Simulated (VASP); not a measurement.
Set up this calculation in VASP 6.6.1, as the native input.

```yaml
Task: single point
Functional: PBEsol
Potentials_or_basis: VASP PAW PBE potentials, release 64 (Zn, Se)
Cutoff: 520 eV
k_mesh: 9 × 9 × 9
Occupations: gaussian, width 0.02 eV
Spin: no spin polarisation
Dipole_correction: no
Further_INCAR_settings: ALGO = Normal; EDIFF = 1e-07; NBANDS = 16
```

The structure of ZnSe lies in POSCAR:

```
ZnSe
1.0
    0.0469433026      2.8494584688      2.8494584688
    2.8494584688      0.0469433026      2.8494584688
    2.8494584688      2.8494584688      0.0469433026
Zn Se
1 1
Direct
    0.0013984392      0.0013984392      0.0013984392
    0.2486015608      0.2486015608      0.2486015608
```

The cell was built by a generator and isn't the measured one.

The cell isn't the ideal one: strained cell.

The input as run:

INCAR

```
PREC = Accurate
ENCUT = 520
EDIFF = 1E-7
ISMEAR = 0
SIGMA = 0.02
LREAL = False
LASPH = True
NELM = 100
ALGO = Normal
ISIF = 2
LWAVE = False
LCHARG = False
GGA = PS
NBANDS = 16
```

KPOINTS

```
Automatic mesh
0
Gamma
  9 9 9
```

Potentials or basis: VASP PAW PBE potentials, release 64 (Zn, Se).

Launch:

```bash
$ cat potpaw_PBE.64/Zn/POTCAR potpaw_PBE.64/Se/POTCAR > POTCAR
$ mpirun -np 1 vasp_std > vasp.out
```

Results of the run:

* Pressure: -0.4 GPa
* Band gap on the k mesh: 1.14 eV, direct

Caveat: the PAW data sets were made with another functional, which shifts forces and pressure a little.

Wall time 33 s on 1 thread of Intel(R) Xeon(R) 6975P-C (Granite Rapids), with other jobs on the host, peak memory 0.2 GiB.
